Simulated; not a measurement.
All numbers below come from DFT PBE, scalar-relativistic, plane waves, PAW. All cells share a 420 eV cutoff and Γ-centred k meshes spaced at most about 0.3 Å⁻¹ (about 0.25 or finer for metals, 2π included). No spin polarisation.

These are static total energies at zero pressure.

Two forms of Sb2Te4O were relaxed alike.

A.

```cif
data_structure
_symmetry_space_group_name_H-M 'C2/m'
_symmetry_Int_Tables_number 12
_cell_length_a 9.1416
_cell_length_b 4.0605
_cell_length_c 14.3646
_cell_angle_alpha 90.000
_cell_angle_beta 101.312
_cell_angle_gamma 90.000
_cell_volume 522.86
loop_
_atom_site_label
_atom_site_type_symbol
_atom_site_symmetry_multiplicity
_atom_site_Wyckoff_symbol
_atom_site_fract_x
_atom_site_fract_y
_atom_site_fract_z
_atom_site_occupancy
Sb1 Sb 4 i 0.31042 0.50000 0.90562 1
Te1 Te 4 i 0.37753 0.00000 0.78158 1
Te2 Te 4 i 0.12319 0.00000 0.46013 1
O1 O 2 a 0.00000 0.00000 0.00000 1
```

B.

```cif
data_structure
_symmetry_space_group_name_H-M 'C2/m'
_symmetry_Int_Tables_number 12
_cell_length_a 6.5804
_cell_length_b 6.4230
_cell_length_c 9.6079
_cell_angle_alpha 90.000
_cell_angle_beta 108.442
_cell_angle_gamma 90.000
_cell_volume 385.24
loop_
_atom_site_label
_atom_site_type_symbol
_atom_site_symmetry_multiplicity
_atom_site_Wyckoff_symbol
_atom_site_fract_x
_atom_site_fract_y
_atom_site_fract_z
_atom_site_occupancy
Sb1 Sb 4 i 0.94082 0.50000 0.71035 1
Te1 Te 4 e 0.75000 0.75000 0.00000 1
Te2 Te 4 i 0.67412 0.50000 0.37852 1
O1 O 2 a 0.00000 0.00000 0.00000 1
```

**Question.** Which form is favoured at zero pressure, and by what margin per atom?

**Answer.** A is lower, by 164 meV/atom. A has space group C2/m (No. 12), 37.3 Å³/atom and no gap on its mesh; B has space group C2/m (No. 12), 27.5 Å³/atom and no gap. Counting Sb or Te atoms around O (for each partner element, those within 1.25 times its shortest distance or 1.15 times the sum of covalent radii, where it is the nearest in units of that sum or under 1.3), A has O 2 and B has O 4. A holds Te–Te pairs (shortest 2.72 Å); in B the shortest Te–Te distance is 3.21 Å, near bonding range too. Both come from invented guesses.

Weakly bound directions are ill-defined at this level, which has no dispersion term (C2/m at 37.3 Å³/atom), and this can change margins and order among such cells. Spin–orbit coupling, which can matter for Sb and Te, is left out. Cells relaxed within their symmetry can be saddle points.
